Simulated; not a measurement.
Computed with an electronic-structure code, DFT PBE, scalar-relativistic, plane waves, PAW. All cells share a 420 eV cutoff and Γ-centred k meshes spaced at most about 0.3 Å⁻¹ (about 0.25 or finer for metals, 2π included). Collinear spin in cells that started with moments and kept them past the coarse steps, no spin elsewhere.

Temperature and zero-point effects are left out. All come from trial cells, and lower structures may exist.

Question: Which of these relaxed structures of HfVS₃ is the lowest in energy?
A.

```cif
data_structure
_symmetry_space_group_name_H-M 'Cmmm'
_symmetry_Int_Tables_number 65
_cell_length_a 5.9677
_cell_length_b 6.8658
_cell_length_c 4.5107
_cell_angle_alpha 90.000
_cell_angle_beta 90.000
_cell_angle_gamma 90.000
_cell_volume 184.82
loop_
_atom_site_label
_atom_site_type_symbol
_atom_site_symmetry_multiplicity
_atom_site_Wyckoff_symbol
_atom_site_fract_x
_atom_site_fract_y
_atom_site_fract_z
_atom_site_occupancy
Hf1 Hf 2 d 0.00000 0.00000 0.50000 1
V1 V 2 b 0.50000 0.00000 0.00000 1
S1 S 2 c 0.50000 0.00000 0.50000 1
S2 S 4 e 0.25000 0.75000 0.00000 1
```

B.

```cif
data_structure
_symmetry_space_group_name_H-M 'Pm-3m'
_symmetry_Int_Tables_number 221
_cell_length_a 4.9044
_cell_length_b 4.9044
_cell_length_c 4.9044
_cell_angle_alpha 90.000
_cell_angle_beta 90.000
_cell_angle_gamma 90.000
_cell_volume 117.96
loop_
_atom_site_label
_atom_site_type_symbol
_atom_site_symmetry_multiplicity
_atom_site_Wyckoff_symbol
_atom_site_fract_x
_atom_site_fract_y
_atom_site_fract_z
_atom_site_occupancy
Hf1 Hf 1 b 0.50000 0.50000 0.50000 1
V1 V 1 a 0.00000 0.00000 0.00000 1
S1 S 3 c 0.50000 0.50000 0.00000 1
```

C.

```cif
data_structure
_symmetry_space_group_name_H-M 'P4/mmm'
_symmetry_Int_Tables_number 123
_cell_length_a 3.4385
_cell_length_b 3.4385
_cell_length_c 7.9616
_cell_angle_alpha 90.000
_cell_angle_beta 90.000
_cell_angle_gamma 90.000
_cell_volume 94.13
loop_
_atom_site_label
_atom_site_type_symbol
_atom_site_symmetry_multiplicity
_atom_site_Wyckoff_symbol
_atom_site_fract_x
_atom_site_fract_y
_atom_site_fract_z
_atom_site_occupancy
Hf1 Hf 1 b 0.00000 0.00000 0.50000 1
V1 V 1 c 0.50000 0.50000 0.00000 1
S1 S 2 g 0.00000 0.00000 0.17392 1
S2 S 1 d 0.50000 0.50000 0.50000 1
```

Answer: C. It has space group P4/mmm (No. 123); the next, B, with the cubic perovskite type, space group Pm-3m (No. 221), lies 0.48 eV/atom higher. Largest moments: C 2.3 μB, B 3.2 μB, A 1.0 μB. Counting S atoms around Hf and V (those within 1.25 times the shortest such distance or 1.15 times the sum of covalent radii; the shortest distance is added where it is long for a bond), the lowest has Hf 6, V 8 and the next has Hf 6, V 12 from 3.5 Å.

Spin–orbit coupling, which can matter for Hf, is left out. No Hubbard U is applied to the 3d shell of V. The magnetic state reached may not be the lowest. Cells relaxed within their symmetry can be saddle points. Some structure types and database cells were kept out of the candidates from the start, so a known form may be missing.

Time and hardware: 3 of the runs behind this (PBE cell relaxation; inputs of 5 atoms) took 49 s to 7.7 min of wall time each, on one thread of Intel Xeon Platinum 8488C (Sapphire Rapids). Launch command: `dft run input.yaml --threads 1 --pin off --max-ram 2560MiB --backend cpu --events-out ev --progress --plain --runs-dir out`. The hosts were shared, and the program was a development build.
